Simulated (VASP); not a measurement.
# PbS: elastic tensor from stress against strain

PbS, Fm-3m (no. 225), 2 atoms in the cell. R2SCAN, elastic tensor from stress against strain; PAW potentials Pb_d, S (PBE set).

Geometry: relaxed with this functional; Strain step: 0.005.

## Input

INCAR:
```
  PREC = Accurate
  ENCUT = 470
  EDIFF = 1E-8
  ISMEAR = 0
  SIGMA = 0.02
  LREAL = F
  LASPH = T
  ALGO = Normal
  NELM = 120
  LWAVE = F
  LCHARG = F
  METAGGA = R2SCAN
  LMIXTAU = T
  ISIF = 2
  KPAR = 4
  IBRION = 2
  NSW = 30
  EDIFFG = -0.002
```

KPOINTS:
```
Automatic mesh
0
Gamma
  12 12 12
  0 0 0
```

POSCAR.step1:
```
PbS
 1.0000000000000000
     0.0000000000000000    2.9872117572068135    2.9872117572068135
     2.9722756984207797    0.0000000000000000    2.9872117572068135
     2.9722756984207797    2.9872117572068135    0.0000000000000000
 Pb  S
   1   1
Direct
  0.0000000000000000  0.0000000000000000  0.0000000000000000
  0.5000000000000000  0.5000000000000000  0.5000000000000000
```

POSCAR.step2:
```
PbS
 1.0000000000000000
     0.0000000000000000    2.9872117572068135    2.9872117572068135
     3.0021478159928474    0.0000000000000000    2.9872117572068135
     3.0021478159928474    2.9872117572068135    0.0000000000000000
 Pb  S
   1   1
Direct
  0.0000000000000000  0.0000000000000000 -0.0000000000000000
  0.5000000000000000  0.5000000000000000  0.5000000000000000
```

POSCAR.step3:
```
PbS
 1.0000000000000000
     0.0000000000000000    2.9797437278137964    2.9797437278137964
     2.9872117572068135   -0.0074680293930170    2.9872117572068135
     2.9872117572068135    2.9872117572068135   -0.0074680293930170
 Pb  S
   1   1
Direct
  0.0000000000000000  0.0000000000000000  0.0000000000000000
  0.5000000000000000  0.5000000000000000  0.5000000000000000
```

POSCAR.step4:
```
PbS
 1.0000000000000000
     0.0000000000000000    2.9946797865998307    2.9946797865998307
     2.9872117572068135    0.0074680293930170    2.9872117572068135
     2.9872117572068135    2.9872117572068135    0.0074680293930170
 Pb  S
   1   1
Direct
  0.0000000000000000  0.0000000000000000 -0.0000000000000000
  0.5000000000000000  0.5000000000000000  0.5000000000000000
```

Commands (each step's output is kept before the next begins):
```
cat potpaw_PBE.64/Pb_d/POTCAR potpaw_PBE.64/S/POTCAR > POTCAR
cp POSCAR.step1 POSCAR
mpirun -np 4 vasp_std > vasp.out
rm WAVECAR CHG
cp POSCAR.step2 POSCAR
mpirun -np 4 vasp_std > vasp.out
rm WAVECAR CHG
cp POSCAR.step3 POSCAR
mpirun -np 4 vasp_std > vasp.out
rm WAVECAR CHG
cp POSCAR.step4 POSCAR
mpirun -np 4 vasp_std > vasp.out
```

## Result

- Bulk modulus (GPa): 58.1
- Shear modulus (GPa): 32.3
- Lowest eigenvalue of the elastic tensor (GPa): 20.6

Elastic tensor (GPa):

|  | xx | yy | zz | yz | xz | xy |
|---|---|---|---|---|---|---|
| xx | 138.9 | 17.7 | 17.7 | 0.0 | 0.0 | 0.0 |
| yy | 17.7 | 138.9 | 17.7 | 0.0 | 0.0 | 0.0 |
| zz | 17.7 | 17.7 | 138.9 | 0.0 | 0.0 | 0.0 |
| yz | 0.0 | 0.0 | 0.0 | 20.6 | 0.0 | 0.0 |
| xz | 0.0 | 0.0 | 0.0 | 0.0 | 20.6 | 0.0 |
| xy | 0.0 | 0.0 | 0.0 | 0.0 | 0.0 | 20.6 |

Limits: the cell was relaxed beforehand at a higher cutoff and on a dense mesh; whether these settings would do for relaxing it wasn't tried.

VASP 6.6.1 took 452 s on 4 cores (Intel Xeon 6975P-C (Granite Rapids)), a shared host.
